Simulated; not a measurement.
Input

```yaml
crystal:
  lattice:
    - [3.3218810045, 0.0, 0.0]
    - [-1.6609405022, 2.8768333382, 0.0]
    - [0.0, 0.0, 5.244940553]
  atoms:
    - { symbol: Hf, position: [0.3333333333, 0.6666666667, 0.25] }
    - { symbol: Hf, position: [0.6666666667, 0.3333333333, 0.75] }
hamiltonian:
  xc: r2scan
  pseudopotentials:
    kind: paw
    paw:
      Hf: "pseudopotentials/Hf.paw"
basis:
  ecutwfc: 500
  fft_grid_basis: typed
kpoints:
  mp_grid: { grid: [19, 19, 10], shift: [0, 0, 0] }
magnetization:
  spin_polarized: false
scf:
  occupations: { method: fermi_dirac, width: 0.1 }
output:
  stress: true
```

and its output:

```
Engine: dft, x86_64-unknown-linux-gnu
Pseudopotentials: kind: paw
Pseudopotential: Hf, paw, valence charge 26, recommended cutoff 500 eV (meta_gga) 
Functional definition: r2SCAN
  parameter k0 = 0.174
  parameter k1 = 0.065
  parameter a1 = 4.9479
  exchange = r2scan_x(k0 = k0, k1 = k1, a1 = a1)
  correlation = r2scan_c
Crystal: 2 atoms, lattice volume = 50.123 Å³
Basis set: ecut = 500 eV, 1255 PW (Γ), exchange–correlation on 100×100×160 points (64 copies of the dense FFT grid, shifted against one another)
Bands: 32, of which v1, the nominal top of the filled ones, is band 26 counted from 1 (25 counted from 0)
Symmetry: 24 space group operations
Space group: P63/mmc (ITA 194), of the structure as read, at distance tolerance 3.7e-5 Å
k-points: 240 of 3610
Non-local potential: Hf, projectors of the file, l = 0: 3, l = 1: 2, l = 2: 2, l = 3: 3
PAW form: soft (Blöchl's): semilocal exchange-correlation on the pseudo side does not see the compensation charge
PAW frozen core: Hf, regenerated for the run's functional (the file was generated under x = pbe(κ = 0.804, μ = 0.2195149727645171), c = pbe(β = 0.06672455060314922))
PAW one-centre angular grid: Hf, 974 points (default); XC on 160 Gauss nodes
Initial density: superposition of atomic densities (neutral atoms: chi_scale 0, normalization atom), corrected by the library's trained network
Initial wavefunctions: pseudopotential atomic-orbital guess
Functional: x = r2scan, c = r2scan; τ floored in thin density (d = 2e-4 eV/Å³)
SCF iter   1: F=—  HF=-31465.957364 eV  |F-HF|=—  |Δ(HF+E_count)|=         —  Δρ=8.88e-3  dr2=2.31e-2  dr2_τ=4.08e-2  ethr=1.77e-3  ⟨swp⟩=3.5  Hψ=24661  notcnv=0
SCF iter   2: F=—  HF=-31465.954684 eV  |F-HF|=—  |Δ(HF+E_count)|=   2.68e-3  Δρ=4.14e-3  dr2=6.77e-3  dr2_τ=1.76e-3  ethr=4.44e-5  ⟨swp⟩=2.0  Hψ=17272  notcnv=0
SCF iter   3: F=—  HF=-31465.954738 eV  |F-HF|=—  |Δ(HF+E_count)|=   5.35e-5  Δρ=3.32e-3  dr2=4.23e-3  dr2_τ=2.94e-4  ethr=1.30e-5  ⟨swp⟩=2.0  Hψ=11040  notcnv=0
SCF iter   4: F=—  HF=-31465.956118 eV  |F-HF|=—  |Δ(HF+E_count)|=   1.38e-3  Δρ=4.67e-4  dr2=1.26e-4  dr2_τ=3.39e-6  ethr=8.14e-6  ⟨swp⟩=2.0  Hψ=13928  notcnv=0
SCF iter   5: F=—  HF=-31465.956093 eV  |F-HF|=—  |Δ(HF+E_count)|=   2.49e-5  Δρ=1.13e-4  dr2=7.18e-6  dr2_τ=1.59e-6  ethr=2.41e-7  ⟨swp⟩=2.5  Hψ=14045  notcnv=0
SCF iter   6: F=—  HF=-31465.956098 eV  |F-HF|=—  |Δ(HF+E_count)|=   4.89e-6  Δρ=2.98e-5  dr2=4.40e-7  dr2_τ=1.80e-8  ethr=1.38e-8  ⟨swp⟩=2.0  Hψ=12447  notcnv=0
SCF iter   7: F=-31465.956097 eV  HF=-31465.956097 eV  |F-HF|=4.26e-8  |Δ(HF+E_count)|=   3.08e-7  Δρ=1.03e-5  dr2=8.81e-8  dr2_τ=1.60e-9  ethr=1.92e-10  ⟨swp⟩=5.0  Hψ=32547  notcnv=0
SCF 1 converged in 7 iterations: F = -31465.956097 eV  dr2 = 8.81e-8
SCF converged after 7 iterations
Free energy (F): -31465.956097 eV
Harris-Foulkes:  -31465.956097 eV  (|F-HF|=4.26e-8)
Internal energy: -31465.903497 eV  (E = F + TS)
E sigma→0 (E₀):  -31465.929797 eV
Entropy (-TS):   -0.052600 eV (-26.300 meV/atom)
Fermi energy:    17.482088 eV
--- Per-component energies (eV) ---
  E_band       = -95.107260
  E_kinetic    = 840.043394
  E_local      = -10744.575571  (includes V_loc(G=0)·N_el)
  E_nonlocal   = -2498.673621
  E_hartree    = 5007.466053
  E_xc         = -563.400488
  E_vxc        = -581.663039  (∫ρ·V_xc dr)
  E_paw        = -13902.095622  (= ΣΔE_a)
  E_vpaw       = 2846.230334  (= ΣTr[D̂ρ^β])
  E_aug_tail   = -0.000002  (compensation charges beyond the density's cutoff)
  E_vtau       = 28.617609  (kinetic-family band-sum trace: ∫τ·v_τ [+ j·A + Jᵃ·Aᵃ] dr)
  E_ewald      = -9605.310683
  E_core_change = 0.643044  (= ΣΔE_core)
  E_smearing   = -0.052600  (= −TS)
  E_closure    = -0.000000  (closes the sum)
  Σ components = -31465.956097   (vs F -31465.956097, Δ=0.00e0)
--- Stress (GPa, compression-positive) ---
      -10.343805       0.000000       0.000000
        0.000000     -10.343805       0.000000
        0.000000       0.000000     -10.522274
  P = ⅓ Tr σ = -10.4033 GPa (-104.033 kbar)
```

Time and hardware: the r2SCAN equation of state behind this (2 atoms in its input) took 55 s on one thread (processor not recorded). The program was a development build.
